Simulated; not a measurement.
Computed with an electronic-structure code, DFT PBE, scalar-relativistic, plane waves, PAW. Settings: cutoff 420 eV, Γ-centred meshes spaced at most about 0.3 Å⁻¹, and about 0.25 Å⁻¹ or finer for metals (2π included), Gaussian smearing. Spin is collinear.

Temperature and zero-point effects are left out.

Two relaxed structures of MoRu₃W:

A. (parallel moments up to 2.7 μB, with smaller opposite ones on Ru)

```yaml
crystal:
  lattice:
    - [4.61509, 0.00000, 0.00000]
    - [0.00000, 4.61509, 0.00000]
    - [0.00000, 0.00000, 4.61509]
  atoms:
    - { symbol: Mo, position: [0.00000, 0.00000, 0.00000] }
    - { symbol: W, position: [0.50000, 0.50000, 0.50000] }
    - { symbol: Ru, position: [0.00000, 0.50000, 0.50000] }
    - { symbol: Ru, position: [0.50000, 0.00000, 0.50000] }
    - { symbol: Ru, position: [0.50000, 0.50000, 0.00000] }
```

B. (parallel moments up to 1.9 μB)

```yaml
crystal:
  lattice:
    - [4.54313, 0.00000, 0.00000]
    - [0.00000, 4.54313, 0.00000]
    - [0.00000, 0.00000, 4.54313]
  atoms:
    - { symbol: Mo, position: [0.00000, 0.00000, 0.00000] }
    - { symbol: Ru, position: [0.00000, 0.50000, 0.00000] }
    - { symbol: Ru, position: [0.00000, 0.00000, 0.50000] }
    - { symbol: Ru, position: [0.50000, 0.00000, 0.00000] }
    - { symbol: W, position: [0.50000, 0.50000, 0.50000] }
```

Problem. Which arrangement of the elements on these sites is preferred, and by what margin?

Solution. A is lower, by 105 meV/atom. The two share one framework of sites and differ in which element sits where. A has the antiperovskite type, space group Pm-3m (No. 221), 19.7 Å³/atom and no gap on its mesh; B has the antiperovskite type, space group Pm-3m (No. 221), 18.8 Å³/atom and no gap. Counting all near atoms (those within 1.25 times the shortest distance at each site; a plus sign parts nearer from farther groups), A has Mo 12+8, Ru 2, W 6 and B has Mo 6, Ru 2, W 12+8. The lower one is the more open, so pressure narrows the difference. Even the lower one lies +1.82 eV/atom against the reference forms of the elements (uncorrected), so neither is stable at this level. Both come from invented guesses.

These runs have no spin–orbit coupling, which can matter for W. The magnetic state reached may not be the lowest. Cells relaxed within their symmetry can be saddle points.
